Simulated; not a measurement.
Here is an unrelaxed guess for Cu₄Sn.

```xyz
5
Lattice="-3.1514 3.1514 1.9931 3.1514 -3.1514 1.9931 3.1514 3.1514 -1.9931" Properties=species:S:1:pos:R:3 pbc="T T T"
Cu   -0.6303    1.8908    1.9931
Cu    1.2605    2.5211    0.0000
Cu    1.8908    0.6303    1.9931
Cu    3.7816    1.2605    0.0000
Sn    0.0000    0.0000    0.0000
```

Theory: DFT PBE, scalar-relativistic, plane waves, PAW. Cutoff 420 eV; k points 6×6×6 on the computed 5-atom cell (Γ-centred); Gaussian smearing, width 0.10 eV; no spin polarisation.

The zero of energy is the elements' standard structures at the same level; no fitted shifts are applied. The references include grey tin.

Question: Estimate its pressure, forces and energy as it stands.

Answer: The pressure is -10.2 GPa (the mean over three directions, positive in compression), the largest force is 0.32 eV/Å, and the energy is +0.11 eV/atom against the elements. The shortest distance is 2.82 Å.

Question: Is it a good guess?

Answer: A fair one: relaxing gains under 0.1 eV/atom (the start's value is from the coarse mesh, so the gain is rough) in 15 ionic steps and ends at +0.03 eV/atom on the finer mesh. The symmetry stays I4/m (No. 87). The volume per atom shrinks by 11.3 %, from 15.8 to 14.0 Å³. The shortest distance goes from 2.82 Å (Cu–Sn and Cu–Cu) to 2.58 Å (Cu–Cu). Conventional cell: a = 6.069 Å, c = 3.813 Å. Cu has 9 Cu at 2.58–2.80 Å and 3 Sn at 2.70–2.75 Å; Sn is surrounded by 12 Cu at 2.70–2.75 Å.

The last run used a 12×12×12 mesh for its 5-atom cell and Gaussian smearing of 0.10 eV. For metals, differences of a few meV/atom aren't resolved. The relaxation can't lower the symmetry of the start, and the grade says only how near the guess is to its own end. A later test with randomly moved atoms came back to the same energy, though modes that don't fit the test's cell weren't probed.

Wall-clock times with 5 atoms in the input, where recorded: PBE single point, 2.3 s; PBE cell relaxation (2 runs), 25 to 82 s each. They ran on one thread of AMD EPYC 9R45 (Zen 5). Launch command: `dft run input.yaml --threads 1 --pin off --max-ram 2560MiB --backend cpu --events-out ev --progress --plain --runs-dir out`. This isn't a like-for-like benchmark. The hosts were shared, and the program was a development build.
